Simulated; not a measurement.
Two free-standing sheets computed with a PAW code: PbCl₂ (2H monolayer, relaxed with r2SCAN, a = 4.130 Å); SiF (chair-type functionalised monolayer, relaxed with r2SCAN, a = 3.928 Å). These are one-electron levels of isolated sheets against the vacuum level; interface dipoles and quasiparticle corrections are left out. Computed values alone, no measurements; non-magnetic cells, some hypothetical.

```tsv
level	PbCl2 valence top (eV)	PbCl2 conduction bottom (eV)	SiF valence top (eV)	SiF conduction bottom (eV)
PBE	-7.71	-4.23	-6.30	-5.69
r2SCAN	-8.03	-4.25	-6.51	-5.68
HSE06	-8.45	-4.10	-6.95	-5.45
PBE0	-8.83	-3.76	-7.30	-5.11
```

(1) Work out the band offsets of the pair with HSE06.

(2) Which type of alignment is that, and where do carriers collect?

(3) What is the lattice mismatch?

(4) Do the edges of SiF straddle the water redox levels at pH 0, −4.44 and −5.67 eV?

## Answers

(1) Valence offset: -6.95 − (-8.45) = 1.50 eV, with SiF on top. Conduction offset: |-4.10 − (-5.45)| = 1.35 eV, with SiF lower.

(2) Type I: both edges of SiF lie inside the gap of PbCl₂, so electrons and holes collect in SiF. All levels in the table give this type.

(3) (3.928 − 4.130)/4.130 = -4.9 %, so a stack forms a moiré pattern or strains both layers.

(4) The conduction bottom, -5.45 eV, lies 1.01 eV below H⁺/H₂, and the valence top, -6.95 eV, 1.28 eV below O₂/H₂O: no.

Spin-orbit coupling is left out; in compounds of Pb, Bi, Tl or Hg it can lower a gap by up to about 1 eV, split its edges or invert the bands.

The meshes of the hybrids are coarse, so their gaps aren't converged to the digits shown.

For some runs the program warns that the potential is rough where the density is thin, which bears on empty states near the vacuum.

Cost: 12 timed runs behind this (inputs of 3 to 4 atoms) took 8.4 s to 4.5 min of wall time each (median 27 s), on 2 to 4 threads of AMD EPYC 7R13 (Zen 3) or Intel Xeon at 2.5 GHz (Skylake/Cascade Lake), plus one NVIDIA H100 GPU for 4 of the runs. Of these: PBE band structure (2 runs), 8.4 to 11 s each on 2 to 4 threads; PBE0 single point (2 runs), 31 s to 4.5 min each on 2 to 4 threads, plus one NVIDIA H100 GPU for one of the runs. This isn't a like-for-like benchmark. The hosts were shared with other jobs. The program was a development build.
